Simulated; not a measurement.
# HfOF2 (P4/mmm)

Theory: DFT PBE, scalar-relativistic, plane waves, PAW.

Cutoff 420 eV; k points 6×6×6 on the computed 4-atom cell (Γ-centred); Gaussian smearing, width 0.02 eV; no spin polarisation.

The structure is relaxed at this level of theory with its symmetry kept, and needn't be the ground state of this composition.

```cif
data_structure
_symmetry_space_group_name_H-M 'P4/mmm'
_symmetry_Int_Tables_number 123
_cell_length_a 4.1922
_cell_length_b 4.1922
_cell_length_c 3.9682
_cell_angle_alpha 90.000
_cell_angle_beta 90.000
_cell_angle_gamma 90.000
_cell_volume 69.74
loop_
_atom_site_label
_atom_site_type_symbol
_atom_site_symmetry_multiplicity
_atom_site_Wyckoff_symbol
_atom_site_fract_x
_atom_site_fract_y
_atom_site_fract_z
_atom_site_occupancy
Hf1 Hf 1 a 0.00000 0.00000 0.00000 1
O1 O 1 b 0.00000 0.00000 0.50000 1
F1 F 2 f 0.50000 0.00000 0.00000 1
```

- Space group: P4/mmm (No. 123)
- Volume per atom: 17.44 Å³
- Formation energy from the elements' standard states (uncorrected): -3.531 eV/atom
- Kohn–Sham band gap: 3.75 eV, direct at Γ
- Orbital (Löwdin) character of the top 1 eV of the valence band: O 2p 83 %, Hf 5d 8 %
- Orbital (Löwdin) character of the lowest 1 eV of the conduction band: Hf 5d 91 %
- Electron masses at the edge by direction of the standard setting (m_e; one valley, along these axes only; no spin-orbit coupling): x: 0.81; y: 0.81; z: 10
- Hole masses at the edge by direction of the standard setting (m_e; one valley, along these axes only; no spin-orbit coupling): x: 14; y: 14; z: 0.19
- Bader charge by site (e): Hf (1 in the cell) 2.77, O (1 in the cell) -1.26, F (2 in the cell) -0.76

Spin-orbit coupling is left out, which matters for the bands of heavy elements.

The cell was found from a structure generator's guess, not taken from experiment. Kohn–Sham gaps at this level usually fall short of measured ones. Löwdin shares on free-atom orbitals overweight diffuse shells in the empty bands.

Wall times with 4 atoms in the input, where recorded: PBE cell relaxation, 18 s; PBE single point, 61 s. They ran on one thread of Intel Xeon at 2.7 GHz. Launch command: `dft run input.yaml --threads 1 --pin off --max-ram 2560MiB --backend cpu --events-out ev --progress --plain --runs-dir out`. Each time covers all that its run computed. The hosts were shared, so the times are rough. The program was a development build.
